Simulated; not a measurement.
Input

```yaml
crystal:
  lattice:
    - [-1.5676044979, 1.5676044979, 1.5676044979]
    - [1.5676044979, -1.5676044979, 1.5676044979]
    - [1.5676044979, 1.5676044979, -1.5676044979]
  atoms:
    - { symbol: Pt, position: [0.0, 0.0, 0.0] }
hamiltonian:
  xc: revpbe
  pseudopotentials:
    kind: paw
    paw:
      Pt: "pseudopotentials/Pt.paw"
basis:
  ecutwfc: 420
  fft_grid_basis: typed
kpoints:
  mp_grid: { grid: [16, 16, 16], shift: [0, 0, 0] }
magnetization:
  spin_polarized: false
scf:
  occupations: { method: fermi_dirac, width: 0.1 }
  lower_state_search: "off"
output:
  stress: true
  write_density: true
  write_potential: true
  elf: true
  volumetric_format: npy
```

and its output:

```
Engine: dft, x86_64-unknown-linux-gnu
Pseudopotentials: kind: paw
Pseudopotential: Pt, paw, valence charge 18, recommended cutoff 420 eV (normal) 
Functional definition: revPBE
  parameter kappa = 1.245
  parameter beta = 0.06672455060314922
  exchange = pbe_x(kappa = kappa, mu = beta*pi^2/3)
  correlation = pbe_c(beta = beta)
Crystal: 1 atoms, lattice volume = 15.409 Å³
Basis set: ecut = 420 eV, 321 PW (Γ)
Bands: 13, of which v1, the nominal top of the filled ones, is band 9 counted from 1 (8 counted from 0)
Symmetry: 48 space group operations
Space group: Im-3m (ITA 229), of the structure as read, at distance tolerance 2.5e-5 Å
k-points: 145 of 4096
Non-local potential: Pt, projectors of the file, l = 0: 3, l = 1: 2, l = 2: 2, l = 3: 1
PAW form: soft (Blöchl's): semilocal exchange-correlation on the pseudo side does not see the compensation charge
PAW frozen core: Pt, regenerated for the run's functional, and the local potential with it (the file was generated under x = pbe(κ = 0.804, μ = 0.2195149727645171), c = pbe(β = 0.06672455060314922))
PAW one-centre angular grid: Pt, 590 points (default); XC on 64 Gauss nodes
Initial density: superposition of atomic densities (neutral atoms: chi_scale 0, normalization atom), corrected by the library's trained network
Initial wavefunctions: pseudopotential atomic-orbital guess
Functional: x = revpbe(κ = 1.245, μ = 0.2195149727645171), c = pbe(β = 0.06672455060314922)
SCF iter   1: F=—  HF=-12532.720389 eV  |F-HF|=—  |Δ(HF+E_count)|=         —  Δρ=4.68e-3  dr2=2.12e-3  ethr=1.77e-3  ⟨swp⟩=5.0  Hψ=10331  notcnv=0
SCF iter   2: F=—  HF=-12532.720533 eV  |F-HF|=—  |Δ(HF+E_count)|=   1.45e-4  Δρ=1.88e-3  dr2=1.78e-4  ethr=1.18e-5  ⟨swp⟩=2.3  Hψ=3820  notcnv=0
SCF iter   3: F=—  HF=-12532.720643 eV  |F-HF|=—  |Δ(HF+E_count)|=   1.10e-4  Δρ=1.03e-3  dr2=3.19e-5  ethr=9.89e-7  ⟨swp⟩=2.3  Hψ=2774  notcnv=0
SCF iter   4: F=—  HF=-12532.720724 eV  |F-HF|=—  |Δ(HF+E_count)|=   8.03e-5  Δρ=8.87e-5  dr2=2.55e-7  ethr=1.77e-7  ⟨swp⟩=2.1  Hψ=2680  notcnv=0
iter 5 did not close the SCF: its close was put off for the readings that it lacked (scf_convergence_deferred on its scf_iter line)
SCF iter   5: F=-12532.720724 eV  HF=-12532.720724 eV  |F-HF|=8.75e-10  |Δ(HF+E_count)|=   6.97e-7  Δρ=9.33e-6  dr2=3.75e-9  ethr=1.42e-9  ⟨swp⟩=2.3  Hψ=3099  notcnv=0
SCF iter   6: F=-12532.720724 eV  HF=-12532.720724 eV  |F-HF|=6.91e-11  |Δ(HF+E_count)|=   2.02e-9  Δρ=1.11e-6  dr2=8.89e-11  ethr=2.08e-11  ⟨swp⟩=4.0  Hψ=9095  notcnv=0
SCF 1 converged in 6 iterations: F = -12532.720724 eV  dr2 = 8.89e-11
SCF converged after 6 iterations
Free energy (F): -12532.720724 eV
Harris-Foulkes:  -12532.720724 eV  (|F-HF|=6.91e-11)
Internal energy: -12532.682749 eV  (E = F + TS)
E sigma→0 (E₀):  -12532.701736 eV
Entropy (-TS):   -0.037976 eV (-37.976 meV/atom)
Fermi energy:    22.620359 eV
--- Per-component energies (eV) ---
  E_band       = -136.401075
  E_kinetic    = 638.378160
  E_local      = -1490.573851  (includes V_loc(G=0)·N_el)
  E_nonlocal   = 199.633978
  E_hartree    = 553.628002
  E_xc         = -262.114746
  E_vxc        = -302.992662  (∫ρ·V_xc dr)
  E_paw        = -9463.847059  (= ΣΔE_a)
  E_vpaw       = -288.103279  (= ΣTr[D̂ρ^β])
  E_aug_tail   = 0.000185  (compensation charges beyond the density's cutoff)
  E_ewald      = -2707.760405
  E_core_change = -0.027013  (= ΣΔE_core)
  E_smearing   = -0.037976  (= −TS)
  E_closure    = 0.000000  (closes the sum)
  Σ components = -12532.720724   (vs F -12532.720724, Δ=0.00e0)
--- Stress (GPa, compression-positive) ---
       10.269383      -0.000000       0.000000
       -0.000000      10.269383       0.000000
        0.000000       0.000000      10.269383
  P = ⅓ Tr σ = 10.2694 GPa (102.694 kbar)
--- Band table (eV; the first three rows and the last of 145) ---
  k-point 0: bands = ["-75.5414", "-29.5679", "-29.5679", "-29.5679", "12.8477", "18.9741", "18.9741", "18.9741", "21.5455", "21.5455", "39.6615", "39.6615", "39.6615"]
  k-point 1: bands = ["-75.5401", "-29.5855", "-29.5740", "-29.5678", "13.0115", "18.9089", "18.9740", "19.1064", "21.4604", "21.5500", "39.7402", "39.8045", "39.9005"]
  k-point 2: bands = ["-75.5365", "-29.6352", "-29.5914", "-29.5675", "13.4842", "18.7280", "18.9619", "19.4957", "21.2693", "21.5660", "39.8396", "39.9748", "40.5960"]
  k-point 144: bands = ["-75.4812", "-29.9032", "-29.9032", "-29.9032", "16.2580", "16.2580", "23.1518", "23.1518", "23.1518", "30.3468", "30.3468", "30.3468", "35.8046"]
```

Command:

```sh
dft run input.yaml --threads 2 --pin off --max-ram 5120MiB --backend cpu --events-out ev --progress --plain --runs-dir out
```

On 2 threads of Intel(R) Xeon(R) Platinum 8259CL CPU @ 2.50GHz (Skylake/Cascade Lake) (shared host) this took about 1.9 s of wall time and 3 s of CPU time.
